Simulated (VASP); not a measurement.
Crystal: BiSb.

```
Sb Bi
1.0
    -4.45392   -2.57147    3.86759
     4.45392   -2.57147    3.86759
     0.00000    5.14294    3.86759
Sb Bi
4 4
Cartesian
  0.0000 0.0000 2.7151
  0.0000 -2.5715 6.5826
  0.0000 0.0000 8.8877
  2.2270 -1.2857 5.0201
  -2.2270 1.2857 6.5826
  2.2270 1.2857 6.5826
  0.0000 2.5715 5.0201
  -2.2270 -1.2857 5.0201
```

The cell was built by a generator and needn't be a form met in nature.

- Program: VASP 6.6.1
- Task: relaxation of cell and atoms
- Functional: PBE
- Dispersion: D3(BJ)
- Potentials or basis: VASP PAW PBE potentials, release 64 (Sb, Bi_d)
- Cutoff: 600 eV
- k mesh: 4 × 4 × 4
- Occupations: gaussian, width 0.03 eV
- Spin: no spin polarisation

At the start: pressure -0.8 GPa; volume 33.22 Å³/atom.

Problem. Where does the relaxation end?

Solution. Over 19 steps the energy falls by 8.8 meV/atom and the volume is 32.49 Å³/atom (-2.2 %); space group C2 (No. 5, to 0.05 Å).

The path:
```csv
step,energy change (eV),largest force (eV/Å),pressure (GPa),volume (Å³)
1,0.0000,0.4053,-0.81,265.78
2,-0.0440,0.2961,0.38,259.40
3,-0.0451,0.2771,0.62,258.24
4,-0.0666,0.0754,0.11,259.84
5,-0.0670,0.0593,0.02,260.11
6,-0.0680,0.0439,-0.03,260.30
7,-0.0685,0.0263,-0.09,260.54
8,-0.0688,0.0323,0.08,259.72
9,-0.0688,0.0282,0.04,259.91
10,-0.0691,0.0217,0.03,259.87
11,-0.0694,0.0266,0.02,259.73
12,-0.0697,0.0217,0.00,259.93
13,-0.0698,0.0228,-0.09,260.26
14,-0.0698,0.0231,-0.08,260.17
15,-0.0699,0.0190,-0.06,260.11
16,-0.0701,0.0119,-0.01,259.93
17,-0.0701,0.0124,0.00,259.90
18,-0.0701,0.0114,0.00,259.91
19,-0.0702,0.0086,0.00,259.93
```

Final structure:
```
Sb Bi
1.0
    -4.43513   -2.56063    3.81495
     4.43501   -2.55966    3.81544
     0.00078    5.12066    3.81544
Sb Bi
4 4
Direct
  0.23740 0.22780 0.23891
  0.73003 0.73922 0.23192
  0.76260 0.76109 0.77220
  0.26997 0.76808 0.26078
  0.73933 0.23261 0.73754
  0.23417 0.74097 0.73223
  0.26067 0.26246 0.76739
  0.76583 0.26777 0.25903
```

Cost: the PBE+D3(BJ) cell relaxation behind this (8 atoms in its input) took 11 min of wall time on 4 MPI ranks of Intel Xeon 6975P-C (Granite Rapids). Launch command: `mpirun -np 4 vasp_std > vasp.out`. The host was shared, so the time is rough.
